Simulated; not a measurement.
All numbers below come from DFT PBE, scalar-relativistic, plane waves, PAW. Settings: cutoff 420 eV, Γ-centred meshes spaced at most about 0.3 Å⁻¹, and about 0.25 Å⁻¹ or finer for metals (2π included), Gaussian smearing. No spin polarisation.

These are static total energies at zero pressure.

Question: Order these relaxed structures of Rb3Ag by energy, lowest first, with the energy over the lowest of them.
A.

```cif
data_structure
_symmetry_space_group_name_H-M 'Fm-3m'
_symmetry_Int_Tables_number 225
_cell_length_a 9.6172
_cell_length_b 9.6172
_cell_length_c 9.6172
_cell_angle_alpha 90.000
_cell_angle_beta 90.000
_cell_angle_gamma 90.000
_cell_volume 889.49
loop_
_atom_site_label
_atom_site_type_symbol
_atom_site_symmetry_multiplicity
_atom_site_Wyckoff_symbol
_atom_site_fract_x
_atom_site_fract_y
_atom_site_fract_z
_atom_site_occupancy
Rb1 Rb 4 b 0.50000 0.00000 0.00000 1
Rb2 Rb 8 c 0.25000 0.75000 0.75000 1
Ag1 Ag 4 a 0.00000 0.00000 0.00000 1
```

B.

```cif
data_structure
_symmetry_space_group_name_H-M 'R-3c:H'
_symmetry_Int_Tables_number 167
_cell_length_a 8.7719
_cell_length_b 8.7719
_cell_length_c 25.2325
_cell_angle_alpha 90.000
_cell_angle_beta 90.000
_cell_angle_gamma 120.000
_cell_volume 1681.41
loop_
_atom_site_label
_atom_site_type_symbol
_atom_site_symmetry_multiplicity
_atom_site_Wyckoff_symbol
_atom_site_fract_x
_atom_site_fract_y
_atom_site_fract_z
_atom_site_occupancy
Rb1 Rb 18 e 0.66559 0.66667 0.41667 1
Ag1 Ag 6 b 0.00000 0.00000 0.50000 1
```

C.

```cif
data_structure
_symmetry_space_group_name_H-M 'P-6m2'
_symmetry_Int_Tables_number 187
_cell_length_a 5.0150
_cell_length_b 5.0150
_cell_length_c 12.9131
_cell_angle_alpha 90.000
_cell_angle_beta 90.000
_cell_angle_gamma 120.000
_cell_volume 281.25
loop_
_atom_site_label
_atom_site_type_symbol
_atom_site_symmetry_multiplicity
_atom_site_Wyckoff_symbol
_atom_site_fract_x
_atom_site_fract_y
_atom_site_fract_z
_atom_site_occupancy
Rb1 Rb 2 i 0.66667 0.33333 0.82793 1
Rb2 Rb 1 d 0.33333 0.66667 0.50000 1
Ag1 Ag 1 a 0.00000 0.00000 0.00000 1
```

Answer: B (0 meV/atom), C (24 meV/atom), A (82 meV/atom). Forms: B AlF3 type, R-3c; C P-6m2; A BiF3 (D0_3) type, Fm-3m. Counting all near atoms (those within 1.25 times the shortest distance at each site; a plus sign parts nearer from farther groups; a slash parts the counts of unlike sites): B has Rb 2, Ag 6; C has Rb 3+1/12, Ag 6; A has Rb 8+6, Ag 8+6. All come from invented guesses. Shaken at random and relaxed again, C came back. Even the lowest of the cells shown lies +0.06 eV/atom against the elements.

The k mesh leaves some 4 meV/atom of noise in the energy of each metallic cell. Cells without such a test can be saddle points. Some types were kept out of the candidates beforehand, so the set may lack a known form.
